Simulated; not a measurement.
Levels of theory for LaScN2 (ordering on wurtzite)

All numbers come from an electronic-structure code. The cell comes from a prototype generator: it can be a known phase or a hypothetical one. No magnetic order is allowed.

LaScN2 as one 8-atom ordering (Pmc2_1) on the wurtzite lattice, relaxed with r2SCAN. The symmetry is Pmc2_1 (No. 26, orthorhombic); conventional cell a = 3.828 Å, b = 6.620 Å, c = 5.626 Å, 17.82 Å³ an atom. Sc has 4 N at 2.07–2.19 Å; La has 4 N at 2.36–2.54 Å; N has 2 Sc at 2.07–2.09 Å and 2 La at 2.36 Å; N has 2 Sc at 2.19 Å and 2 La at 2.49–2.54 Å.

```cif
data_structure
_symmetry_space_group_name_H-M 'P 1'
_symmetry_Int_Tables_number 1
_cell_length_a 3.8276
_cell_length_b 6.6204
_cell_length_c 5.6259
_cell_angle_alpha 90.000
_cell_angle_beta 90.000
_cell_angle_gamma 90.000
_cell_volume 142.56
loop_
_atom_site_label
_atom_site_type_symbol
_atom_site_fract_x
_atom_site_fract_y
_atom_site_fract_z
_atom_site_occupancy
Sc1 Sc 0.00000 0.33984 0.01072 1
La1 La 0.50000 0.81602 0.02375 1
La2 La 0.50000 0.18398 0.52375 1
Sc2 Sc 0.00000 0.66016 0.51072 1
N1 N 0.00000 0.36553 0.64336 1
N2 N 0.50000 0.81077 0.57217 1
N3 N 0.50000 0.18923 0.07217 1
N4 N 0.00000 0.63447 0.14336 1
```

Relaxed lattice by functional, symmetry kept:
```
functional  k mesh  a (Å)  b (Å)  c (Å)  volume (Å³/atom)
       PBE   6×4×4  3.837  6.618  5.655             17.95
    r2SCAN   6×4×4  3.828  6.620  5.626             17.82
```

Band edges at fixed r2SCAN geometry:
```json
{"level": "PBE", "k mesh": "6×4×4", "gap (eV)": "1.40", "kind": "direct", "edges": "S", "least direct gap (eV)": "1.40", "rough cost": "80 core-seconds"}
{"level": "PBE+SOC", "k mesh": "6×4×4", "gap (eV)": "1.39", "kind": "indirect", "edges": "S → S–Y (0.13)", "least direct gap (eV)": "1.40", "rough cost": "6 core-minutes"}
{"level": "r2SCAN", "k mesh": "6×4×4", "gap (eV)": "1.68", "kind": "indirect", "edges": "S → S–Y (0.13)", "least direct gap (eV)": "1.68", "rough cost": "90 core-seconds"}
{"level": "HSE06", "k mesh": "4×2×4", "gap (eV)": "2.31", "kind": "direct", "edges": "S", "least direct gap (eV)": "2.31", "rough cost": "9 core-minutes"}
{"level": "PBE0", "k mesh": "4×2×4", "gap (eV)": "3.02", "kind": "indirect", "edges": "S → S–Y (0.13)", "least direct gap (eV)": "3.02", "rough cost": "10 core-minutes"}
```
PBE: smearing of 0.02 eV; the others have fixed occupations.
Wave cutoffs: 420 eV, 500 eV (r2SCAN).
Points off the special ones are mesh points or PBE's searched band edges, reused at the other levels.
Costs come from shared machines and give only the order; PBE's includes the band path. The runs had 4 threads of Arm Neoverse V1 (shared host).

With HSE06 the gap is 2.31 eV and direct, at S. Spin-orbit coupling changes the PBE gap by -0.012 eV, to 1.39 eV.

r2SCAN covers 30 % of the step from PBE to HSE06, while HSE06 needs about 6 times r2SCAN's rough cost (on a coarser mesh). For gaps to 0.1 eV, spin-orbit coupling (up to 0.01 eV here) can be left out. Direct and least gap lie within 0.04 eV at some levels, so the kind of gap isn't settled.

Only the levels marked +SOC include spin-orbit coupling.
